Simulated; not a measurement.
**TiO2 monolayer (1T): modes against uniaxial strain along the armchair direction, normal to a, with the width clamped**

Aim: how do the optical modes of TiO2 monolayer (1T) shift and split under this strain?

Main program and level: unnamed code; DFT PBE, scalar-relativistic, plane waves, PAW; PAW set soft_1.

This is a report of a sequence of runs, with most program output left out.

## 1. Starting point

The cell holds 3 atoms: 1 Ti and 2 O. Its edges and angles: a = 3.020 Å, b = 3.020 Å, c = 28.308 Å, α = 90.0°, β = 90.0°, γ = 120.0°. Vacuum lies along c. The height across the vacuum is the one that the program set for its solve, not the one typed.

## 2. A rough relaxation first

A rough relaxation comes first, because large forces or stress need no tight tolerances yet. The program lengthens the typed cell of 20.0 Å along the normal to 28.3 Å, as its cut-off of the electrostatics needs, and moves no atom.

Input file input.yaml:

```yaml
crystal:
  lattice:
    - [3.02, 0.0, 0.0]
    - [-1.51, 2.6154, 0.0]
    - [0.0, 0.0, 20.0]
  atoms:
    - { symbol: Ti, position: [0.0, 0.0, 0.5] }
    - { symbol: O, position: [0.333333, 0.666667, 0.55635] }
    - { symbol: O, position: [0.666667, 0.333333, 0.44365] }
  periodic: [true, true, false]
kpoints:
  mp_grid: { grid: [9, 9, 1] }
hamiltonian:
  xc: pbe
  pseudopotentials: { kind: paw, paw: { folder: soft_1 } }
scf:
  occupations: { method: gaussian, width: 0.1 }
output:
  forces: true
  stress: true
  eigenvalues: true
relax:
  adjacent_minimum: "off"
  f_tol: 0.05
  max_steps: 80
  cell: { stress_2d_tol: 0.02 }
```

Launch:

```bash
> dft run input.yaml --threads 4 --pin off --max-ram 16384MiB --backend cpu --events-out ev --progress --plain --runs-dir out
```

Run time: 9.1 s. Hardware: 4 threads of Arm Neoverse V1, shared host; peak memory 0.49 GiB.

Step by step:

| step | energy less that of the first step (eV) | largest force component (eV/Å) | volume (Å³) |
| --- | --- | --- | --- |
| 1 | 0.0000 | 2.8980 | 223.59 |
| 2 | -0.4737 | 0.0010 | 230.76 |
| 3 | -0.5394 | 0.0610 | 221.23 |
| 4 | -0.5427 | 0.0136 | 219.03 |
| 5 | -0.5427 | 0.0014 | 219.19 |
| 6* | -0.5410 | 0.0010 | 219.19 |
| 7 | -0.5411 | 0.0000 | 219.07 |
| 8* | -0.5410 | 0.0000 | 219.07 |

Relaxation steps marked * repeat the geometry before them on a plane-wave basis chosen anew for their cell, so energy and pressure can jump there.

Forces are held to the 12 operations that the run works with; a distortion that breaks them can't arise in this run.

```
cell as run  before  after  change
      a (Å)   3.020  2.989  -1.0 %
      b (Å)   3.020  2.989  -1.0 %
```

The atoms that moved most (Å, along periodic axes as changes of fractional coordinates times the final cell, across vacuum about the mean position):

```csv
atom,dx,dy,dz,length
O3,0.000,0.000,0.162,0.162
O2,0.000,0.000,-0.162,0.162
```

The relaxed structure:

```xyz
3
Lattice="2.9893 0.0000 0.0000 -1.4947 2.5888 0.0000 0.0000 0.0000 28.3080" Properties=species:S:1:pos:R:3
Ti    0.0000    0.0000   10.0000
O     0.0000    1.7259   10.9650
O     1.4947    0.8629    9.0350
```

Numbers from this step:

* gap on the k-mesh: 2.752 eV
* area per atom: 2.58 Å²

## 3. Relaxation

The cell and atoms are relaxed, since residual forces and stress would shift the frequencies.

Input file input.yaml:

```yaml
crystal:
  lattice:
    - [2.9893087275, 0.0, 0.0]
    - [-1.4946543637, 2.5888172977, 0.0]
    - [0.0, 0.0, 28.308]
  atoms:
    - { symbol: Ti, position: [0.0, 0.0, 0.3532570298] }
    - { symbol: O, position: [0.3333333333, 0.6666666667, 0.3873456879] }
    - { symbol: O, position: [0.6666666667, 0.3333333333, 0.3191683718] }
  periodic: [true, true, false]
kpoints:
  mp_grid: { grid: [9, 9, 1] }
hamiltonian:
  xc: pbe
  pseudopotentials: { kind: paw, paw: { folder: soft_1 } }
scf:
  occupations: { method: gaussian, width: 0.02 }
output:
  forces: true
  stress: true
  eigenvalues: true
  write_density: true
  write_potential: true
  elf: true
  volumetric_format: npy
relax:
  adjacent_minimum: "off"
  f_tol: 0.005
  max_steps: 80
  cell: { stress_2d_tol: 0.02 }
```

Elapsed: 2.6 s, on 4 threads; peak memory 0.48 GiB; 9.2 s of CPU time.

Little changed from the start: no atom moved by 0.005 Å and no cell edge by 0.1 %.

Electrostatic potential energy in the ac plane at fractional y = 0.000, with atoms of Ti within 0.2 Å of it. With pseudopotentials it is smooth inside the atoms' cores, unlike the true potential.

Ten even steps from '_' (-27 eV) to '@' (0 eV), each cell a mean:
```
@@@@@@@@@@@@@@@@@@@@@@@@@@@@@@
@@@@@@@@@@@@@@@@@@@@@@@@@@@@@@
@@@@@@@@@@@@@@@@@@@@@@@@@@@@@@
@@@@@@@@@@@@@@@@@@@@@@@@@@@@@@
@@@@@@@@@@@@@@@@@@@@@@@@@@@@@@
@@@@@@@@@@@@@@@@@@@@@@@@@@@@@@
@@@@@@@@@@@@@@@@@@@@@@@@@@@@@@
@@@@@@@@@@@@@@@@@@@@@@@@@@@@@@
@@@@@@@@@@@@@@@@@@@@@@@@@@@@@@
@@@@@@@@@@@@@@@@@@@@@@@@@@@@@@
@@@@@@@@@@@@@@@@@@@@@@@@@@@@@@
@@@@@@@@@@@@@@@@@@@@@@@@@@@@@@
@@@@@@@@@@@@@@@@@@@@@@@@@@@@@@
@@@@@@@@@@@@@@@@@@@@@@@@@@@@@@
======++####%%%%%%%%####++++==
__________==**####**==________
++++**####%%%%%%%%%%%%####**++
@@@@@@@@@@@@@@@@@@@@@@@@@@@@@@
@@@@@@@@@@@@@@@@@@@@@@@@@@@@@@
@@@@@@@@@@@@@@@@@@@@@@@@@@@@@@
@@@@@@@@@@@@@@@@@@@@@@@@@@@@@@
@@@@@@@@@@@@@@@@@@@@@@@@@@@@@@
@@@@@@@@@@@@@@@@@@@@@@@@@@@@@@
@@@@@@@@@@@@@@@@@@@@@@@@@@@@@@
```
Columns run along a (3.0 Å; values clipped at the 3rd and 97th percentile), rows up along c (28.3 Å). Atoms in or near the plane, at fractional coordinates: Ti at (0.00, 0.35).

Valence density in the ac plane at fractional y = 0.000, with atoms of Ti within 0.2 Å of it. It is the smooth field of the valence electrons, not physical close to the nuclei.

Ten steps, logarithmic in the rise over the least value, from '_' (0.00 × 1e0 e/Å³) to '@' (8.63 × 1e0 e/Å³), each cell a mean:
```
______________________________
______________________________
______________________________
______________________________
______________________________
______________________________
______________________________
______________________________
______________________________
______________________________
______________________________
______________________________
______________________________
______________________________
====----::------------::----==
@@@@%%##==------------==##%%@@
----::::::::--------::::::::--
______________________________
______________________________
______________________________
______________________________
______________________________
______________________________
______________________________
```
Columns run along a (3.0 Å), rows up along c (28.3 Å). Atoms in or near the plane, at fractional coordinates: Ti at (0.00, 0.35).

ELF in the ac plane at fractional y = 0.000, with atoms of Ti within 0.2 Å of it. It is the smooth field of the valence electrons, not physical close to the nuclei.

Ten even steps from '0' (0.00) to '9' (0.72), each cell a mean:
```
000000000000000
000000000000000
000000000000000
000000000000000
000000000000000
000000000000000
000000000000000
000000000000000
000000000000000
000000000000000
000000000000000
000000000000000
000000000000000
000001222210000
222236899863222
999731244213799
111136888863111
000001111110000
000000000000000
000000000000000
000000000000000
000000000000000
000000000000000
000000000000000
```
Columns run along a (3.0 Å), rows up along c (28.3 Å). Atoms in or near the plane, at fractional coordinates: Ti at (0.00, 0.35).

## 4. Tight relaxation

Phonons need small forces and stress, so the relaxation is finished with tight tolerances on 9×9×1 k points.

Edit input.yaml of step 3 so:

```diff
@@ -16,3 +16,3 @@
 scf:
-  occupations: { method: gaussian, width: 0.02 }
+  occupations: { method: fixed }
 output:
@@ -27,4 +27,4 @@
   adjacent_minimum: "off"
-  f_tol: 0.005
-  max_steps: 80
-  cell: { stress_2d_tol: 0.02 }
+  f_tol: 0.001
+  max_steps: 60
+  cell: { stress_2d_tol: 0.002 }
```

The job ended after 3.6 s (4 threads; peak memory 0.48 GiB; 13 s of CPU time).

Little changed from the start: no atom moved by 0.005 Å and no cell edge by 0.1 %.

Electrostatic potential energy in the ac plane at fractional y = 0.000, with atoms of Ti within 0.2 Å of it. With pseudopotentials it is smooth inside the atoms' cores, unlike the true potential.

Ten even steps from '0' (-27 eV) to '9' (0 eV), each cell a mean:
```
999999999999999
999999999999999
999999999999999
999999999999999
999999999999999
999999999999999
999999999999999
999999999999999
999999999999999
999999999999999
999999999999999
999999999999999
999999999999999
999999999999999
444577888877554
000004677640000
556778888887765
999999999999999
999999999999999
999999999999999
999999999999999
999999999999999
999999999999999
999999999999999
```
Columns run along a (3.0 Å; values clipped at the 3rd and 97th percentile), rows up along c (28.3 Å). Atoms in or near the plane, at fractional coordinates: Ti at (0.00, 0.35).

ELF in the ac plane at fractional y = 0.000, with atoms of Ti within 0.2 Å of it. It is the smooth field of the valence electrons, not physical close to the nuclei.

Ten even steps from '_' (0.00) to '@' (0.72), each cell a mean:
```
______________________________
______________________________
______________________________
______________________________
______________________________
______________________________
______________________________
______________________________
______________________________
______________________________
______________________________
______________________________
______________________________
__________..::::::::..________
::::::::--**%%@@@@%%**--::::::
@@@@@@##--..::====::..--##@@@@
........--**%%%%%%%%**--......
__________............________
______________________________
______________________________
______________________________
______________________________
______________________________
______________________________
```
Columns run along a (3.0 Å), rows up along c (28.3 Å). Atoms in or near the plane, at fractional coordinates: Ti at (0.00, 0.35).

Valence density in the ac plane at fractional y = 0.000, with atoms of Ti within 0.2 Å of it. It is the smooth field of the valence electrons, not physical close to the nuclei.

Ten steps, logarithmic in the rise over the least value, from '0' (0.00 × 1e0 e/Å³) to '9' (8.63 × 1e0 e/Å³), each cell a mean:
```
000000000000000
000000000000000
000000000000000
000000000000000
000000000000000
000000000000000
000000000000000
000000000000000
000000000000000
000000000000000
000000000000000
000000000000000
000000000000000
000000000000000
443323333332334
998743333334789
332222333322223
000000000000000
000000000000000
000000000000000
000000000000000
000000000000000
000000000000000
000000000000000
```
Columns run along a (3.0 Å), rows up along c (28.3 Å). Atoms in or near the plane, at fractional coordinates: Ti at (0.00, 0.35).

The largest force component left is 0.15 meV/Å, within the tolerances set.

## 5. Zone-centre response at rest

The force constants come from the linear response of the density to a displacement.

The modes at rest are the reference of the series.

input.yaml, the sections that differ from step 4:

```yaml
crystal:
  lattice:
    - [2.9892727574, 0.0, 0.0]
    - [-1.4946363787, 2.5887861468, 0.0]
    - [0.0, 0.0, 28.308]
  atoms:
    - { symbol: Ti, position: [0.0, 0.0, 0.3532570298] }
    - { symbol: O, position: [0.3333333333, 0.6666666667, 0.3873464766] }
    - { symbol: O, position: [0.6666666667, 0.3333333333, 0.319167583] }
  periodic: [true, true, false]
output:
  eigenvalues: true
phonons:
  method: dfpt
# kpoints, hamiltonian, scf: as in step 4
# relax: removed
```

Wall time 17 s (4 threads); peak memory 0.71 GiB; 62 s of CPU time.

This step gave:

| Property | Result |
| --- | --- |
| sum-rule residual before enforcement | 2.86e-4 eV/Å² |
| point group | -3m |
| highest optical mode at the zone centre (no LO-TO term) | 617.6 cm⁻¹ |
| lowest optical zone-centre mode | 110.9 cm⁻¹ |

Without the LO-TO term. Patterns of degenerate modes are one choice out of their space. The modes at Γ (shares of kinetic energy by element, %):

| mode | frequency (cm⁻¹) | symmetry | Ti % | O % |
| --- | --- | --- | --- | --- |
| 1 | 0.0 | acoustic | 60 | 40 |
| 2 | 0.0 | acoustic | 60 | 40 |
| 3 | 0.0 | acoustic | 60 | 40 |
| 4 | 110.9 | Eu | 40 | 60 |
| 5 | 110.9 | Eu | 40 | 60 |
| 6 | 480.4 | Eg | 0 | 100 |
| 7 | 480.4 | Eg | 0 | 100 |
| 8 | 577.3 | A1g | 0 | 100 |
| 9 | 617.6 | A2u | 40 | 60 |

Displacements in mode 4 (110.9 cm⁻¹), the largest set to 1:
```
Ti1  0.00  0.67  0.00
O2   0.00 -1.00  0.00
O3   0.00 -1.00  0.00
```

Displacements in mode 9 (617.6 cm⁻¹), the largest set to 1:
```
Ti1  0.00  0.00  0.67
O2   0.00  0.00 -1.00
O3   0.00  0.00 -1.00
```

Before it was imposed, the acoustic sum rule was missed by 2.9e-4 eV/Å². Small misses are needed for a sound result but don't prove that mesh and cutoff are converged. The lowest optical mode is real, 111 cm⁻¹.

## 6. Relaxation of a member: uniaxial strain of +5 % along the armchair direction, normal to a, with the width clamped

The cell takes a uniaxial strain of +5 % along the armchair direction, normal to a, with the width clamped. The cell is held, and the atoms relax in it.

input.yaml, the sections that differ from step 5:

```yaml
crystal:
  lattice:
    - [2.9892727574, 0.0, 0.0]
    - [-1.4946363787, 2.7182254542, 0.0]
    - [0.0, 0.0, 28.308]
  atoms:
    - { symbol: Ti, position: [0.0, 0.0, 0.3532570298] }
    - { symbol: O, position: [0.333707419, 0.6674148381, 0.3864936749] }
    - { symbol: O, position: [0.666292581, 0.3325851619, 0.3200203847] }
  periodic: [true, true, false]
output:
  forces: true
  stress: true
  eigenvalues: true
relax:
  adjacent_minimum: "off"
  f_tol: 0.001
  max_steps: 60
# kpoints, hamiltonian, scf: as in step 5
# phonons: removed
```

The job ended after 8.5 s (4 threads; peak memory 0.53 GiB).

Step by step:

| step | energy less that of the first step (eV) | largest force component (eV/Å) |
| --- | --- | --- |
| 1 | 0.0000 | 0.1062 |
| 2 | -0.0006 | 0.0188 |
| 3 | -0.0007 | 0.0073 |
| 4 | -0.0007 | 0.0001 |
| 5 | -0.0007 | 0.0001 |

The run keeps the 4 symmetry operations that it works with, so distortions that break them were not tested.

Final coordinates:

```
Ti O
1.0
     2.98927    0.00000    0.00000
    -1.49464    2.71823    0.00000
     0.00000    0.00000   28.30800
Ti O
1 2
Direct
  0.00000 0.00000 0.35326
  0.33412 0.66824 0.38629
  0.66588 0.33176 0.32023
```

This step gave:

```
gap on the k-mesh : 2.450 eV
area per atom     : 2.709 Å²
```

The largest force component left is 0.100 meV/Å.

## 7. Zone-centre modes of the member: uniaxial strain of +5 % along the armchair direction, normal to a, with the width clamped

The zone-centre modes follow for uniaxial strain of +5 % along the armchair direction, normal to a, with the width clamped.

input.yaml, the sections that differ from step 6:

```yaml
crystal:
  lattice:
    - [2.9892727574, 0.0, 0.0]
    - [-1.4946363787, 2.7182254542, 0.0]
    - [0.0, 0.0, 28.308]
  atoms:
    - { symbol: Ti, position: [0.0, 0.0, 0.3532570298] }
    - { symbol: O, position: [0.334117971, 0.668235942, 0.3862883987] }
    - { symbol: O, position: [0.665882029, 0.331764058, 0.3202256609] }
  periodic: [true, true, false]
output:
  eigenvalues: true
phonons:
  method: dfpt
# kpoints, hamiltonian, scf: as in step 6
# relax: removed
```

Elapsed: 27 s, on 4 threads; peak memory 0.78 GiB; 1.7 min of CPU time.

Numbers from this step:

```yaml
sum_rule_residual_before_enforcement: 1.60e-4 eV/Å²
point_group: 2/m
highest_optical_mode_at_the_zone_centre_no_lo_to_term: 588.7 cm⁻¹
lowest_optical_zone_centre_mode: -183.6 cm⁻¹
```

Without the LO-TO term. Patterns of degenerate modes are one choice out of their space. Modes at Γ, with each element's share of the kinetic energy (negative means imaginary):

```
mode  frequency (cm⁻¹)  symmetry  Ti %  O %
   1            -183.6        Bu    40   60
   2             -74.3        Au    40   60
   3               0.0  acoustic    60   40
   4               0.0  acoustic    60   40
   5               0.0  acoustic    60   40
   6             448.6        Ag     0  100
   7             479.5        Bg     0  100
   8             555.5        Ag     0  100
   9             588.7        Bu    40   60
```

Displacements in mode 1 (-183.6 cm⁻¹), the largest set to 1:
```
Ti1  0.00  0.67  0.07
O2   0.00 -1.00 -0.10
O3   0.00 -1.00 -0.10
```

Displacements in mode 8 (555.5 cm⁻¹), the largest set to 1:
```
Ti1  0.00  0.00  0.00
O2   0.00 -0.14  1.00
O3   0.00  0.14 -1.00
```

The lowest optical mode is imaginary, 183.6i cm⁻¹, so the energy falls along it, and the highest lies at 588.7 cm⁻¹.

Between step 5 and this run (strain 5 %) the value for the highest optical mode at the zone centre (no LO-TO term) moves from 618 cm⁻¹ to 589 cm⁻¹ (-5 %).

[end of part 1 of 2]

[Logs are printed without paths, hosts, clocks, repeated set-up lines and the standing remarks that a program may print on its own settings, such as how far it seeks lower states.]

[Hosts, paths, dates, database ids (printed as entryN), source tags and the programs' standing remarks are cut or masked in the printed files.]
